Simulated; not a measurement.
## Two states of Sr4Ni2W2SeS11

```
S Se W Sr Ni
1.0
    -4.74987    9.00857    4.62723
     4.58224   -0.05744    4.57448
     4.62458    4.49154   -0.09978
S Se W Sr Ni
11 1 2 4 2
Direct
  0.37560 0.61457 0.24834
  0.87409 0.10289 0.25206
  0.12286 0.89065 0.24473
  0.62482 0.34844 0.27739
  0.12183 0.88809 0.75572
  0.62897 0.39358 0.72617
  0.36775 0.62695 0.74811
  0.87355 0.13668 0.73402
  0.12935 0.36674 0.74277
  0.61978 0.85559 0.79654
  0.38055 0.11760 0.24978
  0.87320 0.62376 0.27295
  0.00105 0.00527 0.98695
  0.49498 0.49409 0.99935
  0.13813 0.37143 0.26964
  0.62072 0.88574 0.23306
  0.37634 0.11881 0.76535
  0.87808 0.59959 0.73871
  0.24501 0.74649 0.49457
  0.75057 0.24228 0.51470
```

Method: PBE, with U_eff = 5.04 eV on Ni d (all-electron-ortho-atomic projectors); PAW, plane waves to 420 eV, 2×3×4 (shifted by 0.5, 0, 0 steps) mesh, cold occupations (width 0.2776 eV), atoms fixed.

State A: no moments (no spin polarisation). State B: Ni19 down, Ni20 up (collinear spin).

Which state is lower, and how do they differ?

State B is lower by 51.7 meV an atom at zero smearing.

```
state  free energy (meV/atom)  largest moment in a small sphere (μB)  net moment (μB/cell)  gap on mesh (eV)  pressure (GPa)  largest force (eV/Å)
    A                    51.3                                   0.00                  0.00             metal            11.3                  3.36
    B                     0.0                                   1.27                  0.03             metal            13.1                  3.44
```

Origin: a cell with a point defect, so it need not be a known compound. Caveats: another magnetic order, which this cell may not hold, can open a gap; the k mesh is coarse if the cell is a metal; atoms or cell far from equilibrium; wide smearing.

Cost: of two timed runs behind this (inputs of 20 atoms), the shorter took 57 s of wall time and the longer 77 s, on 4 threads (processor not recorded). The program was a development build.
